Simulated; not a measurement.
## Structure relaxation of Rb3Ag

Computed with DFT PBE, scalar-relativistic, plane waves, PAW. Cutoff 420 eV, Γ-centred k mesh, Gaussian smearing, no spin polarisation in the final step.

The start puts Rb3Ag on the A15 structure type (Pm-3n, No. 223), with Ag in place of Si, Rb in place of Cr, at a guessed volume.

```
CELL_PARAMETERS angstrom
7.74349 0.00000 0.00000
0.00000 7.74349 0.00000
0.00000 0.00000 7.74349
ATOMIC_POSITIONS crystal
Rb 0.00000 0.50000 0.25000
Rb 0.00000 0.50000 0.75000
Rb 0.25000 0.00000 0.50000
Rb 0.75000 0.00000 0.50000
Rb 0.50000 0.75000 0.00000
Rb 0.50000 0.25000 0.00000
Ag 0.00000 0.00000 0.00000
Ag 0.50000 0.50000 0.50000
```

Cell and atoms relax at zero pressure; the relaxation can't lower the symmetry of the start.

The zero of energy is the elements' standard structures at the same level; no fitted shifts are applied.

Question: Describe the relaxed structure.

Answer: It keeps Pm-3n (No. 223). The result has the A15 structure. Conventional cell: a = 7.675 Å. Around Rb lie 2 Rb at 3.84 Å, 4 Ag at 4.29 Å and 8 Rb at 4.70 Å; around Ag lie 12 Rb at 4.29 Å.

```
Rb Ag
1.0
     7.67455    0.00000    0.00000
     0.00000    7.67455    0.00000
     0.00000    0.00000    7.67455
Rb Ag
6 2
Direct
  0.00000 0.50000 0.25000
  0.00000 0.50000 0.75000
  0.25000 0.00000 0.50000
  0.75000 0.00000 0.50000
  0.50000 0.75000 0.00000
  0.50000 0.25000 0.00000
  0.00000 0.00000 0.00000
  0.50000 0.50000 0.50000
```

Question: What are its volume, energy, density and gap?

Answer: The volume per atom is 56.50 Å³ and the density is 2.68 g/cm³. The energy over the elements is 0.14 eV/atom and the gap on the 6×6×6 mesh is 0 eV (a metal).

The final run used a 6×6×6 mesh on its 8-atom cell and 0.10 eV smearing. For metals, differences of a few meV/atom aren't resolved. Symmetry constrained the relaxation, so the result can be a saddle point. The steps took of the order of 110 core-seconds in all.

Cost: 2 runs of about 1.8 core-minutes in all, on Intel Xeon Platinum 8488C (Sapphire Rapids) (shared hosts).